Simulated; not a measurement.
Structure: ZnGeO₃ (LiNbO3 type), at its r2SCAN minimum. It is trigonal, R3c (No. 161); conventional cell a = 5.016 Å, c = 13.052 Å, 9.48 Å³ an atom. Zn has 6 O at 1.97–2.28 Å; Ge has 6 O at 1.87–1.95 Å; O has 2 Ge at 1.87–1.95 Å and 2 Zn at 1.97–2.28 Å.

```xyz
10
Lattice="2.5079 1.4479 4.3507 -2.5079 1.4479 4.3507 0.0000 -2.8959 4.3507" Properties=species:S:1:pos:R:3 pbc="T T T"
Zn    0.0000    0.0000   10.0723
Zn    0.0000    0.0000    3.5463
Ge    0.0000    0.0000    6.4656
Ge    0.0000    2.8959    8.6410
O     1.0010   -1.2633    7.4175
O     0.5935    1.4985    7.4175
O    -0.5935   -1.3974    5.2422
O    -1.5945   -0.2353    7.4175
O     1.5069    0.1847    5.2422
O    -0.9134    1.2127    5.2422
```

3 runs of the program on this cell differ in the functional (and in the settings that go with it). Levels are in eV from each run's valence top; v1 is the last filled band, c1 the first empty one.

Run A, mean stress -0.6 GPa (compression positive):
```tsv
point	v2	v1	c1	c2
Γ	0.00	0.00	4.40	8.38
T	-0.35	-0.35	7.73	7.73
H₂	-0.53	-0.53	8.26	8.26
L	-0.40	-0.40	7.60	7.60
```

Run B, mean stress +9.7 GPa (compression positive):
```tsv
point	v2	v1	c1	c2
Γ	0.00	0.00	1.83	5.55
T	-0.36	-0.36	4.91	4.91
H₂	-0.50	-0.50	5.38	5.38
L	-0.42	-0.42	4.78	4.78
```

Run C, mean stress 0.0 GPa (compression positive):
```tsv
point	v2	v1	c1	c2
Γ	0.00	0.00	2.46	6.24
T	-0.37	-0.37	5.61	5.61
H₂	-0.51	-0.51	6.11	6.11
L	-0.43	-0.43	5.50	5.50
```

**Question.** Match the runs to PBE, r2SCAN, PBE0.

**Answer.** A is PBE0, B is PBE, C is r2SCAN. In order of the gap: PBE 1.83, r2SCAN 2.46, PBE0 4.40 eV. The stress vanishes for r2SCAN, which relaxed the cell.

(Calculated; spin-unpolarised; the phase may be known or hypothetical.)

Spin-orbit coupling is left out.

The program warns that its thresholds are loose for a hybrid's stress.

The meshes of the hybrids are coarse, so their gaps aren't converged to the digits shown.

Wall-clock times with 10 atoms in the input: PBE band structure, 13 s on 2 threads; r2SCAN single point, 14 s on 2 threads; PBE0 single point, 54 s on one NVIDIA H100 GPU, with 2 threads; PBE relaxation, 77 s on 2 threads; r2SCAN relaxation, 82 s on 2 threads. They ran on 2 threads of AMD EPYC 7R13 (Zen 3), plus one NVIDIA H100 GPU for one of the runs. Launch command of the longest: `dft run input.yaml --threads 2 --pin off --max-ram 20275MiB --backend cpu --events-out ev --progress --plain --runs-dir out`. Each time covers all that its run computed. The hosts were shared with other jobs. The program was a development build.
